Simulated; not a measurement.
Computed with an electronic-structure code, DFT PBE, scalar-relativistic, plane waves, PAW. All cells share a 420 eV cutoff and Γ-centred k meshes spaced at most about 0.3 Å⁻¹ (about 0.25 or finer for metals, 2π included). No spin polarisation.

Each guess is relaxed in cell and atoms at zero pressure, on a coarse mesh first where it starts far from rest and then on a converged one. The steps can't lower the symmetry of the start, but it can rise. Energies are static (0 K, no zero-point motion).

Two unrelaxed guesses for Li3Ta2O:

A.

Space group R-3m:H (No. 166). a = 5.096 Å, b = 5.096 Å, c = 9.987 Å, α = 90.00°, β = 90.00°, γ = 120.00°
| atom | site | symmetry | x | y | z |
| --- | --- | --- | --- | --- | --- |
| Li | 9e | .2/m | 0.1667 | 0.3333 | 0.3333 |
| Ta | 6c | 3m | 0.3333 | 0.6667 | 0.8474 |
| O | 3b | -3m | 0.3333 | 0.6667 | 0.1667 |

B.

Space group P6/mmm (No. 191). a = 5.424 Å, b = 5.424 Å, c = 3.041 Å, α = 90.00°, β = 90.00°, γ = 120.00°
| atom | site | symmetry | x | y | z |
| --- | --- | --- | --- | --- | --- |
| Li | 3f | mmm | 0.0000 | 0.5000 | 0.0000 |
| Ta | 2d | -6m2 | 0.3333 | 0.6667 | 0.5000 |
| O | 1b | 6/mmm | 0.0000 | 0.0000 | 0.5000 |

Task: Where do they end, and which end is lower?

Result: A ends lower, by 0.56 eV/atom. A: R-3m at 12.5 Å³/atom → R-3m at 12.8 Å³/atom; B: P6/mmm at 12.9 Å³/atom → P6/mmm at 16.2 Å³/atom. Counting Li or Ta atoms around O (for each partner element, those within 1.25 times its shortest distance or 1.15 times the sum of covalent radii, where it is the nearest in units of that sum or under 1.3; the shortest distance is added where it exceeds 1.18 times the sum of covalent radii), the end of A has O 12 from 2.3 Å and the end of B has O 6. End of A. Conventional cell: a = 4.911 Å, c = 11.002 Å. Li has 2 O at 2.32 Å, 4 Li at 2.46 Å and 6 Ta at 2.74–2.79 Å; around Ta lie 1 Ta at 2.64 Å, 9 Li at 2.74–2.79 Å, 3 O at 2.88 Å and 3 Ta at 3.02 Å; O has 6 Li at 2.32 Å and 6 Ta at 2.88 Å. End of B. Conventional cell: a = 4.651 Å, c = 5.201 Å. Around Li lie 4 Li at 2.33 Å and 4 Ta at 2.93 Å; Ta is surrounded by 3 O at 2.69 Å, 3 Ta at 2.69 Å and 6 Li at 2.93 Å; around O lie 6 Ta at 2.69 Å.

Ends held by symmetry can be saddle points. Neither end is the lowest form computed: that has space group P-3m1 (No. 164) and lies 0.48 eV/atom below the better end. Even the lowest of the cells shown lies +0.17 eV/atom against the elements. These runs have no spin–orbit coupling, which can matter for Ta. A magnetic state wasn't ruled out in cells without spin, among them R-3m, P6/mmm. Some structure types and database cells were kept out of the candidates from the start, so a known form may be missing.
